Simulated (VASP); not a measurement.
# CaF₂: band edges against strain on one scale

CaF₂, interface, 48 atoms in the cell. PBE, strained superlattice; PAW potentials Ca_sv, F (PBE set).

Units of each material: 4; Strain of each half: 0.01.

## Input

INCAR.step1:
```
SYSTEM = CaF2
PREC = Accurate ; ENCUT = 600
EDIFF = 1E-7 ; ISMEAR = 0
SIGMA = 0.05 ; ALGO = Normal
LREAL = .FALSE. ; LASPH = .TRUE.
NELM = 100 ; LWAVE = .FALSE.
LCHARG = .FALSE. ; IBRION = 2
NSW = 30 ; ISIF = 3
EDIFFG = -0.005 ; KPAR = 4
```

INCAR.step2:
```
SYSTEM = CaF2
PREC = Accurate ; ENCUT = 500
EDIFF = 1E-6 ; ISMEAR = 0
SIGMA = 0.05 ; ALGO = Normal
LREAL = .FALSE. ; LASPH = .TRUE.
NELM = 100 ; LWAVE = .FALSE.
LCHARG = .FALSE. ; LVHAR = .TRUE.
KPAR = 4
```

INCAR.step4, as INCAR.step2 but for:
```
+ NCORE = 1
```

KPOINTS.step1:
```
k-points
0
Gamma
  7 7 7
```

KPOINTS.step2:
```
k-points
0
Gamma
  4 6 6
```

KPOINTS.step4:
```
k-points
0
Gamma
  4 6 1
```

POSCAR.step1:
```
CaF2
1.0
    0.0000000000      2.7310000000      2.7310000000
    2.7310000000      0.0000000000      2.7310000000
    2.7310000000      2.7310000000      0.0000000000
Ca F
1 2
Direct
    0.0000000000      0.0000000000      0.0000000000
    0.7500000000      0.7500000000      0.7500000000
    0.2500000000      0.2500000000      0.2500000000
```

POSCAR.step2:
```
CaF2
1.0
    5.5145938541      0.0000000000      0.0000000000
    0.0000000000      3.8994067097      0.0000000000
    0.0000000000      0.0000000000      3.8604126426
Ca F
2 4
Direct
    0.0000000000      0.0000000000      0.0000000000
    0.5000000000      0.5000000000      0.5000000000
    0.2500000000      0.5000000000      0.0000000000
    0.7500000000      0.5000000000      0.0000000000
    0.7500000000      0.0000000000      0.5000000000
    0.2500000000      0.0000000000      0.5000000000
```

POSCAR.step3:
```
CaF2
1.0
    5.5145938541      0.0000000000      0.0000000000
    0.0000000000      3.8994067097      0.0000000000
    0.0000000000      0.0000000000      3.9384007768
Ca F
2 4
Direct
    0.0000000000      0.0000000000      0.0000000000
    0.5000000000      0.5000000000      0.5000000000
    0.2500000000      0.5000000000      0.0000000000
    0.7500000000      0.5000000000      0.0000000000
    0.7500000000      0.0000000000      0.5000000000
    0.2500000000      0.0000000000      0.5000000000
```

POSCAR.step4:
```
CaF2
1.0
    5.5145938541      0.0000000000      0.0000000000
    0.0000000000      3.8994067097      0.0000000000
    0.0000000000      0.0000000000     31.1952536776
Ca F
16 32
Direct
    0.0000000000      0.0000000000      0.0000000000
    0.5000000000      0.5000000000      0.0618750000
    0.0000000000      0.0000000000      0.1237500000
    0.5000000000      0.5000000000      0.1856250000
    0.0000000000      0.0000000000      0.2475000000
    0.5000000000      0.5000000000      0.3093750000
    0.0000000000      0.0000000000      0.3712500000
    0.5000000000      0.5000000000      0.4331250000
    0.0000000000      0.0000000000      0.4950000000
    0.5000000000      0.5000000000      0.5581250000
    0.0000000000      0.0000000000      0.6212500000
    0.5000000000      0.5000000000      0.6843750000
    0.0000000000      0.0000000000      0.7475000000
    0.5000000000      0.5000000000      0.8106250000
    0.0000000000      0.0000000000      0.8737500000
    0.5000000000      0.5000000000      0.9368750000
    0.2500000000      0.5000000000      0.0000000000
    0.7500000000      0.5000000000      0.0000000000
    0.7500000000      0.0000000000      0.0618750000
    0.2500000000      0.0000000000      0.0618750000
    0.2500000000      0.5000000000      0.1237500000
    0.7500000000      0.5000000000      0.1237500000
    0.7500000000      0.0000000000      0.1856250000
    0.2500000000      0.0000000000      0.1856250000
    0.2500000000      0.5000000000      0.2475000000
    0.7500000000      0.5000000000      0.2475000000
    0.7500000000      0.0000000000      0.3093750000
    0.2500000000      0.0000000000      0.3093750000
    0.2500000000      0.5000000000      0.3712500000
    0.7500000000      0.5000000000      0.3712500000
    0.7500000000      0.0000000000      0.4331250000
    0.2500000000      0.0000000000      0.4331250000
    0.2500000000      0.5000000000      0.4950000000
    0.7500000000      0.5000000000      0.4950000000
    0.7500000000      0.0000000000      0.5581250000
    0.2500000000      0.0000000000      0.5581250000
    0.2500000000      0.5000000000      0.6212500000
    0.7500000000      0.5000000000      0.6212500000
    0.7500000000      0.0000000000      0.6843750000
    0.2500000000      0.0000000000      0.6843750000
    0.2500000000      0.5000000000      0.7475000000
    0.7500000000      0.5000000000      0.7475000000
    0.7500000000      0.0000000000      0.8106250000
    0.2500000000      0.0000000000      0.8106250000
    0.2500000000      0.5000000000      0.8737500000
    0.7500000000      0.5000000000      0.8737500000
    0.7500000000      0.0000000000      0.9368750000
    0.2500000000      0.0000000000      0.9368750000
```

Commands (each step's output is kept before the next begins):
```
cat potpaw_PBE.64/Ca_sv/POTCAR potpaw_PBE.64/F/POTCAR > POTCAR
cp INCAR.step1 INCAR
cp KPOINTS.step1 KPOINTS
cp POSCAR.step1 POSCAR
mpirun -np 4 vasp_std > vasp.out
rm WAVECAR CHG
cp INCAR.step2 INCAR
cp KPOINTS.step2 KPOINTS
cp POSCAR.step2 POSCAR
mpirun -np 4 vasp_std > vasp.out
rm WAVECAR CHG
cp POSCAR.step3 POSCAR
mpirun -np 4 vasp_std > vasp.out
rm WAVECAR CHG
cp INCAR.step4 INCAR
cp KPOINTS.step4 KPOINTS
cp POSCAR.step4 POSCAR
mpirun -np 4 vasp_std > vasp.out
```

## Result

- Valence top per relative strain along the stack (eV): 1.38
- Conduction bottom per relative strain (eV): -4.84
- Valence top by core potentials (eV): 1.39

Limits: the edges are the highest filled and the lowest empty level on the mesh run, without spin-orbit coupling; the atoms keep their relative places in the strained layers; where strain splits an edge, another branch can lead in the pressed half than in the stretched one.

VASP 6.6.1 took 1349 s on 4 cores (Intel Xeon Platinum 8488C (Sapphire Rapids)), a shared host.
